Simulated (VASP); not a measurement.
# Ni2Ge: relaxation of cell and atoms with PBE

Crystal: Ni2Ge.

```
CELL_PARAMETERS angstrom
4.05942 0.00000 0.00000
-2.02971 3.51556 0.00000
0.00000 0.00000 3.16990
ATOMIC_POSITIONS crystal
Ni 0.33333 0.66667 0.00000
Ni 0.66667 0.33333 0.00000
Ge 0.00000 0.00000 0.50000
```

The cell was built by a generator and needn't be a form met in nature.

```json
{
  "Program": "VASP 6.6.1",
  "Task": "relaxation of cell and atoms",
  "Functional": "PBE",
  "Potentials or basis": "VASP PAW PBE potentials, release 64 (Ni, Ge_d)",
  "Cutoff": "520 eV",
  "k mesh": "6 × 6 × 7",
  "Occupations": "gaussian, width 0.15 eV",
  "Spin": "collinear spin, ferromagnetic start",
  "Starting moments": "[1.0, 1.0, 0.0] μB",
  "Further INCAR settings": "PREC = Normal; ALGO = Fast; EDIFF = 0.0001; IBRION = 2; EDIFFG = -0.08; NSW = 24; ISIF = 3"
}
```

```json
{
  "Relaxed volume": "12.45 Å³/atom",
  "Relaxed cell": "a = 4.052 Å, b = 4.052 Å, c = 2.626 Å, α = 90.00°, β = 90.00°, γ = 120.00°",
  "Space group after relaxing (to 0.05 Å)": "P6/mmm (No. 191)",
  "Energy gained by relaxing": "184.2 meV/atom",
  "Ionic steps": "7",
  "Pressure after relaxing": "-0.1 GPa",
  "Band gap on the k mesh": "none (metal or under the smearing width)",
  "Net moment": "-0.03 μB per cell",
  "Valence electrons inside the program's atomic spheres": "Ni 9.33; Ge 12.31"
}
```

Step by step:
```
step  energy change (eV)  largest force (eV/Å)  pressure (GPa)  volume (Å³)
   1              0.0000                0.0000          -11.74        45.24
   2             -0.3099                0.0000            2.11        38.37
   3             -0.3106                0.0000            1.88        38.48
   4             -0.4612                0.0000            4.14        37.22
   5             -0.5207                0.0000            6.30        36.01
   6             -0.5243                0.0000           -4.65        38.70
   7             -0.5525                0.0000           -0.06        37.34
```

Final structure:
```xyz
3
Lattice="4.0520 0.0000 0.0000 -2.0260 3.5092 0.0000 0.0000 0.0000 2.6258" Properties=species:S:1:pos:R:3 pbc="T T T"
Ni    0.0000    2.3394    2.6258
Ni    2.0260    1.1697    0.0000
Ge    0.0000    0.0000    1.3129
```

Levels at points of the mesh, in eV from the Fermi level:
Spin up:
```tsv
k point	band 13	band 14	band 15	band 16	band 17	band 18	band 19	band 20	band 21	band 22
(0.00, 0.00, 0.00)	-1.36	-1.36	-0.57	-0.57	0.77	2.35	2.35	3.28	3.28	7.81
(0.50, 0.00, 0.00)	-1.49	-1.37	-0.84	-0.76	-0.46	-0.45	2.38	9.64	10.44	11.50
```
Spin down:
```
           k point  band 14  band 15  band 16  band 17  band 18  band 19  band 20  band 21
(0.00, 0.00, 0.00)    -1.37    -0.59    -0.59     0.77     2.34     2.34     3.27     3.27
(0.50, 0.00, 0.00)    -1.38    -0.85    -0.77    -0.48    -0.46     2.37     9.64    10.44
```

Wall time 2.1 min on 1 thread of Intel(R) Xeon(R) Platinum 8259CL CPU @ 2.50GHz (Skylake/Cascade Lake), with other jobs on the host, peak memory 0.17 GiB.

Caveat: the volume moved by over 15 % at a fixed basis, so the end points are rough.
